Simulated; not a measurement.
The cell is Al4SbN3 as one 8-atom ordering (Amm2) on the zincblende lattice; cell and atoms were relaxed with r2SCAN. It is orthorhombic, Amm2 (No. 38); a = 3.195 Å, b = 7.032 Å, c = 9.950 Å in the conventional setting, 13.97 Å³ an atom. Around N lie 4 Al at 2.00–2.04 Å; around N lie 4 Al at 1.89–2.17 Å; around Sb lie 4 Al at 2.47–2.53 Å and 2 Sb at 3.19 Å; around Al lie 4 N at 2.00–2.17 Å; around Al lie 3 N at 1.93–2.04 Å and 1 Sb at 2.47 Å; around Al lie 2 N at 1.89 Å and 2 Sb at 2.53 Å.

```yaml
crystal:
  lattice:
    - [3.19486, 0.00000, 0.00000]
    - [0.00000, 3.51606, 4.97516]
    - [0.00000, -3.51606, 4.97516]
  atoms:
    - { symbol: N, position: [0.00000, 0.99825, 0.99825] }
    - { symbol: N, position: [0.50000, 0.99965, 0.49918] }
    - { symbol: N, position: [0.50000, 0.49918, 0.99965] }
    - { symbol: Sb, position: [0.00000, 0.51510, 0.51510] }
    - { symbol: Al, position: [0.50000, 0.87754, 0.87754] }
    - { symbol: Al, position: [0.00000, 0.94455, 0.34739] }
    - { symbol: Al, position: [0.00000, 0.34739, 0.94455] }
    - { symbol: Al, position: [0.50000, 0.31833, 0.31833] }
```

The questions ask for values computed with a PAW code on this geometry. All values are calculated for a non-magnetic cell, which may be hypothetical.

Problem. What gap does r2SCAN give, and where are the band edges?

Solution. With r2SCAN the bands overlap by 1.58 eV (counted from 1, band 21 peaks at C₀ and band 22 bottoms out at T): no gap.

Problem. Estimate the gap with PBE on 8×4×4.

Solution. PBE gives no gap: the lowest nominally empty band dips 1.45 eV below the top of the last filled one (its bottom at E₀–T (0.60 of the way from E₀), the top at Σ₀–Γ (0.10 of the way from Σ₀)), so the cell is a metal or semimetal at this level.

Problem. Estimate the gap with PBE+SOC on 8×4×4.

Solution. With PBE+SOC the bands overlap by 1.44 eV (counted from 1, band 42 peaks at Σ₀–Γ (0.10 of the way from Σ₀) and band 43 bottoms out at E₀–T (0.60 of the way from E₀)): no gap. Spin-orbit coupling itself accounts for +0.01 eV.

Only the levels marked +SOC include spin-orbit coupling.

Timing: 5 timed runs behind this (inputs of 8 atoms) needed 7.9 to 49 s of wall time each (median 29 s), on 4 threads of Arm Neoverse V1. For example: PBE band structure, 7.9 s; r2SCAN single point, 10 s; r2SCAN relaxation, 37 s; PBE relaxation, 49 s. Launch command: `dft run input.yaml --threads 4 --pin off --max-ram 6451MiB --backend cpu --events-out ev --progress --plain --runs-dir out`. The times give a sense of scale, and aren't a controlled comparison. The hosts were shared, so the times are rough. The program was a development build.
